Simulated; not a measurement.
Trial structure of CaAuC6N6, not yet relaxed:

```xyz
14
Lattice="0.0000 5.2970 5.2970 5.2970 0.0000 5.2970 5.2970 5.2970 0.0000" Properties=species:S:1:pos:R:3 pbc="T T T"
Ca    5.2970    5.2970    5.2970
C     1.9170    5.2970    5.2970
C     5.2970    1.9170    5.2970
C     5.2970    5.2970    1.9170
C     8.6770    5.2970    5.2970
C     5.2970    8.6770    5.2970
C     5.2970    5.2970    8.6770
Au    0.0000    0.0000    0.0000
N     3.0870    5.2970    5.2970
N     5.2970    3.0870    5.2970
N     5.2970    5.2970    3.0870
N     7.5070    5.2970    5.2970
N     5.2970    7.5070    5.2970
N     5.2970    5.2970    7.5070
```

Level of theory: DFT PBE, scalar-relativistic, plane waves, PAW. Cutoff 420 eV; k points 4×4×4 on the computed 14-atom cell (Γ-centred); Gaussian smearing, width 0.10 eV; collinear spin from starting moments 0.0 0.0 0.0 0.0 0.0 0.0 0.0 1.0 0.0 0.0 0.0 0.0 0.0 0.0 μB.

The zero of energy is the elements' standard structures at the same level (N₂ as a molecule); no fitted shifts are applied.

Problem. Estimate its pressure, forces and energy as it stands.

Solution. The pressure is 14.2 GPa (it wants to expand), the largest force is 5.71 eV/Å, and the energy is +0.67 eV/atom against the elements. The shortest distance is 1.17 Å.

Problem. Is it a good guess?

Solution. A rough one: relaxing gains about 0.28 eV/atom (the start's value is from the coarse mesh, so the gain is rough) in 11 ionic steps and ends at +0.39 eV/atom on the finer mesh. The symmetry stays Fm-3m (No. 225). The volume per atom grows by 27.7 %, from 21.2 to 27.1 Å³. The shortest distance goes from 1.17 Å (C–N) to 1.16 Å (C–N). Conventional cell: a = 11.493 Å. Ca has 6 N at 2.46 Å; C has 1 N at 1.16 Å and 1 Au at 2.12 Å; around Au lie 6 C at 2.12 Å; N is surrounded by 1 C at 1.16 Å and 1 Ca at 2.46 Å.

The last run used collinear spin, a 6×6×6 mesh for its 14-atom cell and Gaussian smearing of 0.10 eV. Spin–orbit coupling, which can matter for Au, is left out. The reference form of C is held partly by dispersion forces, which this level lacks. Another magnetic order may lie lower. The relaxation can't lower the symmetry of the start, and the grade says only how near the guess is to its own end. A structure relaxed within its symmetry needn't be a true minimum.

Wall-clock times with 14 atoms in the input, where recorded: PBE single point, 8.8 s; PBE cell relaxation (2 runs), 48 to 67 s each. They ran on one thread of AMD EPYC 9R45 (Zen 5). Launch command: `dft run input.yaml --threads 1 --pin off --max-ram 2560MiB --backend cpu --events-out ev --progress --plain --runs-dir out`. Each time covers all that its run computed. The hosts were shared with other jobs. The program was a development build.
